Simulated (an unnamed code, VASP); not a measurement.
Cu4O: VASP beside the unnamed code

```xyz
5
Lattice="3.9614 0.0000 0.0000 0.0000 3.9614 0.0000 0.0000 0.0000 3.9614" Properties=species:S:1:pos:R:3 pbc="T T T"
Cu    0.0000    0.0000    0.0000
Cu    1.9807    1.9807    0.0000
Cu    1.9807    0.0000    1.9807
Cu    0.0000    1.9807    1.9807
O     1.9807    1.9807    1.9807
```

Change from the starting cell: species swapped into the Ni4N type (Pm-3m, No. 221).

Alike in both runs: functional PBE; k mesh 10 × 10 × 10; occupations gaussian, width 0.1 eV; no spin polarisation.

The unnamed code relaxed the structure, and its values are those at the end. VASP's run is a single point on that final structure, the one shown.

```csv
,VASP,unnamed code
version,VASP 6.6.1,unnamed code
potentials or method,"VASP PAW PBE potentials, release 64 (Cu, O)","scalar-relativistic, plane waves, PAW"
plane-wave cutoff (eV),520,420
valence electrons in the cell,50,82
```

|  | VASP | unnamed code | unnamed code less VASP |
| --- | --- | --- | --- |
| gap on the k mesh at the Fermi level (eV) | none | none | - |
| pressure (GPa) | 0.6 | 0.0 | -0.56 |

A gap of «none» marks a metal or a gap that the smearing closes. The two sets of potentials don't hold the same shells in valence.

Caveats: the run has no spin polarisation; semilocal functionals often make such compounds metallic where correlation or magnetic order opens a gap, which also shifts bond lengths.

Cost of the runs:

|  | VASP | unnamed code |
| --- | --- | --- |
| wall time | not given | 39 s |
| run on | 1 core | 1 thread |
| processor | Intel Xeon 6975P-C (Granite Rapids) | Intel Xeon 6975P-C (Granite Rapids) |
| launch command | `mpirun -np 1 vasp_std > vasp.out` | `dft run input.yaml --threads 1 --pin off --max-ram 2560MiB --backend cpu --events-out ev --progress --plain --runs-dir out` |

Each time is that of a single run on a host shared with other jobs, which can slow it. The unnamed code's time covers its whole relaxation, of 6 steps. The unnamed code was a development build. These times show the scale of the cost.
